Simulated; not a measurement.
A trial structure of Zn6O was built thus: species swapped into a database cell of TeF6 (R-3, No. 148), with O on the Te sites and Zn on the F sites. Its size is a rough estimate.

```
Zn O
1.0
     2.45028    1.41467    4.49497
    -2.45028    1.41467    4.49497
     0.00000   -2.82935    4.49497
Zn O
6 1
Direct
  0.37179 0.08436 0.77414
  0.08436 0.77414 0.37179
  0.22586 0.62821 0.91564
  0.91564 0.22586 0.62821
  0.62821 0.91564 0.22586
  0.77414 0.37179 0.08436
  0.00000 0.00000 0.00000
```

Theory: DFT PBE, scalar-relativistic, plane waves, PAW. Cutoff 420 eV, Gaussian smearing, Γ-centred meshes. Cell and atoms relax first on a coarse mesh, the cell is then made exact in the group found at 0.06 to 0.08 Å, and last on a converged mesh; the steps can't lower the symmetry of their start. No spin polarisation.

A guess keeps its type if space group and coordination stay and the shape of the cell changes little (axis ratios within about 15 %, angles within 6°); the volume may change.

Task: Does it keep its structure type, or change into something else?

Result: It keeps its type. The symmetry stays R-3 (No. 148). The volume per atom grows by 8.2 %, from 13.4 to 14.4 Å³. The shortest distance goes from 1.79 Å (Zn–O) to 2.18 Å (Zn–O). The ratio c/a of the conventional cell changes by a factor of 0.95. Counting neighbours within 15 % of an atom's shortest distance, the start has O 6, Zn 1 and the end O 6, Zn 1.

The last run used a 6×6×6 mesh for its 7-atom cell and Gaussian smearing of 0.10 eV. Symmetry constrained the relaxation, so the result can be a saddle point. Another cell of the same search, in P3m1, lies 100 meV/atom lower, so this cell isn't the stable form at this level.

Wall times with 7 atoms in the input, where recorded: PBE single point (2 runs), 50 to 51 s each; PBE cell relaxation (3 runs), 35 s to 3.9 min each. They ran on one thread of Arm Neoverse V2. Launch command: `dft run input.yaml --threads 1 --pin off --max-ram 2560MiB --backend cpu --events-out ev --progress --plain --runs-dir out`. Each time covers all that its run computed. The hosts were shared with other jobs. The program was a development build.
